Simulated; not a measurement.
6 guesses for TaH and where they end

Computed with an electronic-structure code, DFT PBE, scalar-relativistic, plane waves, PAW. All cells share a 420 eV cutoff and Γ-centred k meshes spaced about 0.3 Å⁻¹ or finer (0.25 for metals, 2π included). No spin polarisation in the final relaxations.

Each guess was relaxed in cell and atoms at zero pressure, within the symmetry of its start. All energies are static (0 K, no zero-point motion). Coordination counts H atoms around Ta (those within 1.25 times the shortest such distance or 1.15 times the sum of covalent radii, 1.27 where that leaves under three).

| guess | made from | start group | V start (Å³/atom) | end group | V end (Å³/atom) | coordination at the end | gap on mesh (eV) | E over the lowest end (meV/atom) |
| --- | --- | --- | --- | --- | --- | --- | --- | --- |
| 1 | a cell proposed by chemical analogy | Cccm | 10.6 | Cccm | 10.3 | Ta 4 | 0 | 0 |
| 2 | a cell proposed by chemical analogy | I-4m2 | 10.5 | I-4m2 | 10.4 | Ta 4 | 0 | 7 |
| 3 | random cell | F-43m | 11.8 | F-43m (zinc blende) | 10.8 | Ta 4 | 0 | 131 |
| 4 | a cell proposed by chemical analogy | P6_3/mmc | 10.7 | P6_3/mmc (anti-nickel arsenide) | 10.1 | Ta 6 | 0 | 100 |
| 5 | NaI type | Fm-3m | 12.6 | Fm-3m (rock salt) | 10.1 | Ta 6 | 0 | 118 |
| 6 | HoNi type | Pnma | 13.6 | ? | ? | ? | ? | ? |

Guess 6 as it starts:

```cif
data_structure
_symmetry_space_group_name_H-M 'Pnma'
_symmetry_Int_Tables_number 62
_cell_length_a 6.2318
_cell_length_b 3.6698
_cell_length_c 4.7646
_cell_angle_alpha 90.000
_cell_angle_beta 90.000
_cell_angle_gamma 90.000
_cell_volume 108.96
loop_
_atom_site_label
_atom_site_type_symbol
_atom_site_symmetry_multiplicity
_atom_site_Wyckoff_symbol
_atom_site_fract_x
_atom_site_fract_y
_atom_site_fract_z
_atom_site_occupancy
Ta1 Ta 4 c 0.68060 0.25000 0.36716 1
H1 H 4 c 0.53559 0.25000 0.87653 1
```

**Question.** Predict the end of this guess and its energy over the lowest end.

**Answer.** It ends in space group Pnma (No. 62), with a = 4.924 Å, b = 3.408 Å, c = 4.923 Å, 10.3 Å³/atom and no gap; its coordination is Ta 4. It lies 28 meV/atom over the lowest end, above guess 2 and below guess 4. Counting H atoms around Ta, this end and the lowest (guess 1) both have Ta 4.

```
Ta H
1.0
     4.92395    0.00000    0.00000
     0.00000    3.40834    0.00000
     0.00000    0.00000    4.92342
Ta H
4 4
Direct
  0.74407 0.25000 0.49584
  0.25593 0.75000 0.50416
  0.75593 0.75000 0.99584
  0.24407 0.25000 0.00416
  0.61639 0.25000 0.87019
  0.38361 0.75000 0.12981
  0.88361 0.75000 0.37019
  0.11639 0.25000 0.62981
```

Energies over the elements count from the elements' standard structures at the same level (H₂ as a molecule), with no fitted energy shifts.

**Question.** Is the lowest end bound against the elements?

**Answer.** Yes: its formation energy is −0.17 eV/atom. A negative formation energy is needed for stability but isn't enough: competing phases decide.

The k mesh leaves some 4 meV/atom of noise in the energy of each metallic cell. These runs have no spin–orbit coupling, which can matter for Ta. With hydrogen, zero-point motion can shift formation energies by some tens of meV/atom. With atoms moved at random, Cccm, I-4m2 and Pnma came back. Without a clear test, and held by symmetry: P6_3/mmc, Fm-3m and F-43m. A lower structure may well exist outside this small set. Some candidate types were left out of the draw beforehand, so a known form may be missing.

Run times: 12 of the runs behind this (PBE cell relaxation; inputs of 2 to 8 atoms) needed 3.5 to 78 s of wall time each (median 13 s), on one thread of AMD EPYC 7R43 (Zen 3). Launch command: `dft run input.yaml --threads 1 --pin off --max-ram 2560MiB --backend cpu --events-out ev --progress --plain --runs-dir out`. The hosts were shared with other jobs. The program was a development build.
